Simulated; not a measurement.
## Relaxing gallium (beta-Sn type)

These are results of an electronic-structure code, DFT, PBEsol, plane waves (420 eV) with PAW, scalar-relativistic, not measurements. (PAW data from PBE, frozen cores regenerated.)

k-point mesh 12×12×8, Fermi-Dirac smearing 0.1 eV, no spin polarisation. Cell and atoms relax.

Starting structure:

```xyz
2
Lattice="-2.6610 2.6610 1.4529 2.6610 -2.6610 1.4529 2.6610 2.6610 -1.4529" Properties=species:S:1:pos:R:3 pbc="T T T"
Ga    0.0000    0.0000    0.0000
Ga    0.0000    2.6610    0.7264
```

Task: What cell does the relaxation end in?

Result: C2/c with a = 2.744 Å, b = 6.756 Å, c = 3.988 Å, β = 99.61°; 18.22 Å³ per atom against 20.57 at the start (-11.4 %).

The cell has left the beta-Sn structure type; it ends in C2/c.

Task: How much energy does the relaxation gain?

Result: 68.2 meV per atom.

The k-point mesh keeps fewer symmetry operations than the starting structure has, so the cell can leave it.

The PBEsol relaxation behind this (2 atoms in its input) took 1.7 min (wall time) on 2 threads of Arm Neoverse V1. The host was shared with other jobs. The program was a development build.
